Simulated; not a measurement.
Runs of the program on PtS. It takes space group P-6m2 (No. 187, hexagonal). The conventional cell has a = 3.529 Å, b = 3.529 Å, c = 3.444 Å, α = 90.00°, β = 90.00°, γ = 120.00°. Around Pt (site symmetry -6m2) lie 6 S at 2.67 Å. S (site symmetry -6m2) is surrounded by 6 Pt at 2.67 Å. The cell comes from a database or a generator and needn't be the stable form of this composition.

| task | level | potentials or basis | k mesh | cutoff (eV) | smearing | basis error allowed | mesh quality | gap on the mesh (eV) | pressure (GPa) |
| --- | --- | --- | --- | --- | --- | --- | --- | --- | --- |
| phonons | PBEsol | all-electron PAW datasets made for the crystal | 9 × 9 × 8 | 260 | fermi-dirac 0.05 eV | - | not flagged | none | - |
| single point | PBE | all-electron LAPW, scalar-relativistic | 5 × 5 × 5 | 204 | fermi-dirac 0.04 eV | 0.002 eV/atom | coarse | none | -11.5 |
| phonons | PBE | all-electron LAPW, scalar-relativistic | 9 × 9 × 8 | 218 | fermi-dirac 0.05 eV | 0.002 eV/atom | not flagged | none | - |
| single point | PBE | all-electron LAPW, scalar-relativistic | 9 × 9 × 8 | 221 | fermi-dirac 0.05 eV | 0.001 eV/atom | not flagged | none | (a) |

Alike in all rows: no spin polarisation; cell as given.

Question: Fill in the values left out.

Answer: (a) -11.7.

Caveats: some runs use coarse meshes; a metal's response needs a denser mesh (some runs); some modes are imaginary (some runs); the k mesh is thin for a metal, which can move the energy by tens of meV per atom (some runs).

A k mesh can miss the band edges, and the runs leave out spin-orbit coupling on Pt.

A gap of «none» marks a metal or a gap under the smearing width.

Not every run made on this cell is shown here.

Wall-clock times: PBE single point (2 runs, 2 atoms), 6.4 to 30 s each; PBEsol phonon run, 69 s; PBE phonon run, 3.6 min. They ran on one thread of Arm Neoverse V1 or Arm Neoverse V2. Launch command: `dft run input.yaml --threads 1 --pin off --max-ram 3072MiB --backend cpu --events-out ev --progress --plain --runs-dir out`. Each time covers all that its run computed. The hosts were shared, and the program was a development build.
